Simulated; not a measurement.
Method: DFT PBE, scalar-relativistic, plane waves, PAW. All cells share a 420 eV cutoff and Γ-centred k meshes spaced about 0.3 Å⁻¹ or finer (0.25 for metals, 2π included). No spin polarisation.

Relaxed structures of Ga3O4, with energies over the first row. Coordination counts O atoms around Ga (those within 1.25 times the shortest such distance or 1.15 times the sum of covalent radii, 1.27 where that leaves under three; a plus sign parts nearer from farther groups; a slash parts the counts of unlike sites).

```json
{"#": "1", "form": "R-3m", "sites": "Ga 6c, 3a; O 6c, 6c", "V (Å³/atom)": "13.4", "coordination": "Ga 4/6", "ΔE (meV/atom)": "0"}
{"#": "2", "form": "Fd-3m", "sites": "Ga 8a, 16d; O 32e", "V (Å³/atom)": "11.4", "coordination": "Ga 4/6", "ΔE (meV/atom)": "6"}
{"#": "3", "form": "P-43m", "sites": "Ga 3d; O 4e", "V (Å³/atom)": "13.6", "coordination": "Ga 4", "ΔE (meV/atom)": "35"}
```

A further structure, relaxed alike:

Space group C2/m (No. 12). a = 11.478 Å, b = 3.024 Å, c = 5.133 Å, α = 90.00°, β = 114.23°, γ = 90.00°
```tsv
atom	site	symmetry	x	y	z
Ga	4i	m	0.2792	0.0000	0.2749
Ga	2a	2/m	0.0000	0.0000	0.0000
O	4i	m	0.3561	0.5000	0.1596
O	4i	m	0.3481	0.0000	0.6895
```

Problem. Place it among the others.

Solution. It is the highest, 132 meV/atom above row 1, with space group C2/m (No. 12) and 11.6 Å³/atom. Counting O atoms around Ga, this cell has Ga 2+4/6 and row 1 has Ga 4/6. Around Ga on a site of symmetry m lie 3 O at 1.94–1.96 Å and 3 O at 2.13–2.16 Å; Ga on a site of symmetry 2/m has 2 O at 2.12 Å and 4 O at 2.36 Å; O on its first site has 2 Ga at 1.96 Å and 2 Ga at 2.12–2.13 Å; O on its second site is surrounded by 1 Ga at 1.94 Å, 2 Ga at 2.16 Å and 2 Ga at 2.36 Å.

The k mesh leaves some 4 meV/atom of noise in the energy of each metallic cell. Weakly bound directions are ill-defined at this level, which has no dispersion term (R-3m), and this can change margins and order among such cells. In R-3m, P-43m, C2/m an odd number of electrons in the primitive cell allows no gap without spin; a larger cell or a magnetic state could open one. Trial moments fell under 0.15 μB along the way in R-3m, Fd-3m, P-43m and C2/m; another start might hold them. With atoms moved at random, row 1, row 2 and row 3 came back. The further cell had no clear such test and can be a saddle point.

Wall time of the runs, where recorded: PBE single point (8 runs, 7 to 14 atoms), 5.8 to 17 s each on one thread; PBE cell relaxation (4 runs, 7 to 14 atoms), 21 s to 4.8 min each on one thread; PBE phonon run, 27 min on 3 threads. They ran on Intel Xeon 6975P-C (Granite Rapids). Launch command of the longest: `dft run input.yaml --threads 3 --pin off --max-ram 7680MiB --backend cpu --events-out ev --progress --plain --runs-dir out`. This isn't a like-for-like benchmark. The hosts were shared with other jobs. The program was a development build.
